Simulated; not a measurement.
Input

```yaml
crystal:
  lattice:
    - [2.7205463205, 0.0, 0.0]
    - [0.0, 2.7205463205, 0.0]
    - [0.0, 0.0, 2.7205463205]
  atoms:
    - { symbol: Nb, position: [0.0, 0.0, 0.0] }
hamiltonian:
  xc: pbe
  pseudopotentials:
    kind: paw_fr
    paw:
      Nb: "pseudopotentials/Nb.paw"
basis:
  ecutwfc: 420
  fft_grid_basis: typed
kpoints:
  mp_grid: { grid: [12, 12, 12], shift: [0, 0, 0] }
magnetization:
  noncollinear: true
  spin_orbit: true
scf:
  occupations: { method: fermi_dirac, width: 0.1 }
```

Terminal output

```
Engine: dft, x86_64-unknown-linux-gnu
Pseudopotentials: kind: paw_fr
Pseudopotential: Nb, paw_fr, valence charge 13, recommended cutoff 420 eV (normal) 
Functional definition: PBE
  parameter kappa = 0.804
  parameter beta = 0.06672455060314922
  exchange = pbe_x(kappa = kappa, mu = beta*pi^2/3)
  correlation = pbe_c(beta = beta)
non-collinear run that drives no moment, with spin-orbit: no starting moment large enough to seed its density (crystal.atoms[].spin), no starting occupations that ask for one, no magnetisation constraint and no magnetic field, so the semilocal B_xc is pinned to zero
Crystal: 1 atoms, lattice volume = 20.136 Å³
Basis set: ecut = 420 eV, 389 PW (Γ)
Bands: 22, of which v1, the nominal top of the filled ones, is band 13 counted from 1 (12 counted from 0)
Symmetry: 48 space group operations + 48 with time reversal
Magnetic group: BNS 221.93 (UNI 1595), of the structure as read, at distance tolerance 2.7e-5 Å
k-points: 84 of 1728
Projection manifold: j_resolved (fully-relativistic pseudo-atomic orbitals)
Non-local potential: Nb, projectors of the file, l = 0: 3, l = 1: 4, l = 2: 4, l = 3: 2
PAW form: soft (Blöchl's): semilocal exchange-correlation on the pseudo side does not see the compensation charge
PAW one-centre angular grid: Nb, 590 points (default); XC on 64 Gauss nodes
Initial density: superposition of atomic densities (chi_scale 0.1, normalization cell)
Initial wavefunctions: pseudopotential atomic-orbital guess
Functional: x = pbe(κ = 0.804, μ = 0.2195149727645171), c = pbe(β = 0.06672455060314922)
SCF iter   1: F=—  HF=-4552.642653 eV  |F-HF|=—  |Δ(HF+E_count)|=         —  Δρ=6.69e-2  dr2=9.26e-1  dr2_m=0.00e0 (ungated)  ethr=3.10e-3  |M|=0.00e0 ∫|m|=0.00e0 μB  |m|>n=0.0e0 m-floor=0.0e0 τ_xc=0.0e0  β_m=0.30  ⟨swp⟩=7.7  Hψ=5196  notcnv=0  defer=6
SCF iter   2: F=—  HF=-4552.485034 eV  |F-HF|=—  |Δ(HF+E_count)|=   1.58e-1  Δρ=4.99e-2  dr2=5.02e-1  dr2_m=0.00e0 (ungated)  ethr=3.10e-3  |M|=0.00e0 ∫|m|=0.00e0 μB  |m|>n=0.0e0 m-floor=0.0e0 τ_xc=0.0e0  β_m=0.65  ⟨swp⟩=2.0  Hψ=1511  notcnv=0  defer=134
SCF iter   3: F=—  HF=-4552.330263 eV  |F-HF|=—  |Δ(HF+E_count)|=   1.55e-1  Δρ=4.90e-3  dr2=2.34e-3  dr2_m=0.00e0 (ungated)  ethr=3.10e-3  |M|=0.00e0 ∫|m|=0.00e0 μB  |m|>n=0.0e0 m-floor=0.0e0 τ_xc=0.0e0  β_m=0.81  ⟨swp⟩=2.7  Hψ=1645  notcnv=0  defer=134
SCF iter   4: F=—  HF=-4552.330898 eV  |F-HF|=—  |Δ(HF+E_count)|=   6.35e-4  Δρ=1.31e-3  dr2=4.05e-4  dr2_m=0.00e0 (ungated)  ethr=1.80e-5  |M|=0.00e0 ∫|m|=0.00e0 μB  |m|>n=0.0e0 m-floor=0.0e0 τ_xc=0.0e0  β_m=0.75  ⟨swp⟩=2.0  Hψ=1658  notcnv=0  defer=150
SCF iter   5: F=—  HF=-4552.330750 eV  |F-HF|=—  |Δ(HF+E_count)|=   1.48e-4  Δρ=9.76e-5  dr2=1.37e-6  dr2_m=0.00e0 (ungated)  ethr=3.11e-6  |M|=0.00e0 ∫|m|=0.00e0 μB  |m|>n=0.0e0 m-floor=0.0e0 τ_xc=0.0e0  β_m=0.83  ⟨swp⟩=2.8  Hψ=1423  notcnv=0  defer=150
SCF iter   6: F=—  HF=-4552.330751 eV  |F-HF|=—  |Δ(HF+E_count)|=   1.01e-6  Δρ=1.66e-5  dr2=5.05e-8  dr2_m=0.00e0 (ungated)  ethr=7.69e-10  |M|=0.00e0 ∫|m|=0.00e0 μB  |m|>n=0.0e0 m-floor=0.0e0 τ_xc=0.0e0  β_m=0.87  ⟨swp⟩=3.0  Hψ=1994  notcnv=0
SCF iter   7: F=-4552.330751 eV  HF=-4552.330751 eV  |F-HF|=2.64e-11  |Δ(HF+E_count)|=   7.31e-9  Δρ=7.95e-7  dr2=6.80e-11  dr2_m=0.00e0 (ungated)  ethr=3.88e-10  |M|=0.00e0 ∫|m|=0.00e0 μB  |m|>n=0.0e0 m-floor=0.0e0 τ_xc=0.0e0  ⟨swp⟩=1.0  Hψ=2728  notcnv=0
SCF 1 converged in 7 iterations: F = -4552.330751 eV  dr2 = 6.80e-11
SCF converged after 7 iterations
Magnetization: |M| = 0.0000 μB,  M = (+0.0000, +0.0000, +0.0000) μB
Absolute magnetization: 0.0000 μB (∫|m|)
  site 0: m = (+0.0000, +0.0000, +0.0000) μB, |m| = 0.0000 μB  (R = 1.12 Å)
Free energy (F): -4552.330751 eV
Harris-Foulkes:  -4552.330751 eV  (|F-HF|=2.64e-11)
Internal energy: -4552.299109 eV  (E = F + TS)
E sigma→0 (E₀):  -4552.314930 eV
Entropy (-TS):   -0.031642 eV (-31.642 meV/atom)
Fermi energy:    15.691151 eV
--- Per-component energies (eV) ---
  E_band       = -97.077772
  E_kinetic    = 394.678534
  E_local      = -806.824681  (includes V_loc(G=0)·N_el)
  E_nonlocal   = 121.510831
  E_hartree    = 257.051070
  E_xc         = -174.904368
  E_vxc        = -212.126443  (∫ρ·V_xc dr)
  E_paw        = -3074.823261  (= ΣΔE_a)
  E_vpaw       = -108.418364  (= ΣTr[D̂ρ^β])
  E_aug_tail   = 0.000008  (compensation charges beyond the density's cutoff)
  E_ewald      = -1268.987243
  E_smearing   = -0.031642  (= −TS)
  E_closure    = 0.000000  (closes the sum)
  Σ components = -4552.330751   (vs F -4552.330751, Δ=0.00e0)
```

Launched by

```sh
dft run input.yaml --threads 1 --pin off --max-ram 3584MiB --backend cpu --events-out ev --progress --plain --runs-dir out
```

On 1 thread of Intel(R) Xeon(R) Platinum 8259CL CPU @ 2.50GHz (Skylake/Cascade Lake) (shared host) this took about 6.4 s of wall time and 6.4 s of CPU time.
